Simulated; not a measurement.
# Ta₂H₃: rattling a relaxed structure

It was reached by relaxing an invented guess, and it needn't be the stable form of this composition.

Theory: DFT PBE, scalar-relativistic, plane waves, PAW. Cutoff 420 eV; k points 14×14×8 on the computed 5-atom cell (Γ-centred); Gaussian smearing, width 0.10 eV; no spin polarisation.

The cell below (5 atoms, space group C2/m (No. 12)) is relaxed within its symmetry.

```
Ta H
1.0
     2.72431   -1.49049    0.00966
     2.72431    1.49049    0.00966
    -0.08446    0.00000    5.37257
Ta H
2 3
Direct
  0.66675 0.66675 0.26648
  0.33325 0.33325 0.73352
  0.00000 0.00000 0.50000
  0.66069 0.66069 0.89288
  0.33931 0.33931 0.10712
```

For the test a repeat of it with 10 atoms (edges 3.11, 5.24, 5.37 Å) was strained at random (σ = 1.5 % a component), the atoms were moved at random (σ = 0.10 Å), and all was relaxed again on a coarse 8×4×4 mesh (in the run’s order of axes) with 0.20 eV smearing, with no symmetry imposed.

These runs have no spin–orbit coupling, which can matter for Ta. The cell is a metal run without spin; a magnetic state may lie lower.

Task: What happens?

Result: It returns, within 1 meV/atom of the unmoved cell on that mesh and with the same symmetry when read at 0.1 Å (P-1 at 0.01 Å, so small strains and shifts remain). So it is stable against the distortions that fit this cell and that this random move excites. Modes that don't fit the cell aren't tested.

Wall times, where recorded: PBE single point (10 atoms), 9.7 s; PBE cell relaxation (2 runs, 5 to 10 atoms), 2.5 to 3.9 min each. They ran on one thread of Arm Neoverse V1. Launch command: `dft run input.yaml --threads 1 --pin off --max-ram 2560MiB --backend cpu --events-out ev --progress --plain --runs-dir out`. The times give a sense of scale, and aren't a controlled comparison. The hosts were shared, so the times are rough. The program was a development build.
